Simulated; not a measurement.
Theory: DFT PBE, scalar-relativistic, plane waves, PAW. All cells share a 420 eV cutoff and Γ-centred k meshes spaced at most about 0.3 Å⁻¹ (about 0.25 or finer for metals, 2π included). No spin polarisation.

These are static total energies at zero pressure.

Problem. Order these relaxed structures of Ti3C2 by energy, lowest first, with the energy over the lowest of them.
1. Space group P-6m2 (No. 187), hexagonal, a = 3.470 Å, c = 5.913 Å. Ti on a site of symmetry 3m has 3 C at 2.32 Å, 1 Ti at 2.36 Å, 3 C at 2.68 Å and 3 Ti at 2.68 Å; around Ti on a site of symmetry -6m2 lie 3 C at 2.00 Å and 6 Ti at 2.68 Å; C on its first site is surrounded by 6 Ti at 2.32 Å; C on its second site has 3 Ti at 2.00 Å and 6 Ti at 2.68 Å.
2. Space group P6_3/mmc (No. 194), hexagonal, a = 3.072 Å, c = 15.153 Å. Ti on a site of symmetry 3m is surrounded by 3 C at 2.07 Å and 4 Ti at 2.86–2.95 Å; around Ti on a site of symmetry -3m lie 6 C at 2.20 Å; C is surrounded by 3 Ti at 2.07 Å and 3 Ti at 2.20 Å.

Solution. 2 (0 meV/atom), 1 (888 meV/atom). Counting C atoms around Ti (those within 1.25 times the shortest such distance or 1.15 times the sum of covalent radii; a plus sign parts nearer from farther groups; a slash parts the counts of unlike sites): cell 2 has Ti 3/6; cell 1 has Ti 3/3+3. Origin: cell 1, invented; cell 2, reached from a Materials Project cell. The lowest form computed isn't among them: it has space group P-3m1 (No. 164), 12.1 Å³/atom and lies 36 meV/atom below the best shown.

Cells relaxed within their symmetry can be saddle points. Some structure types and database cells were kept out of the candidates from the start, so a known form may be missing.
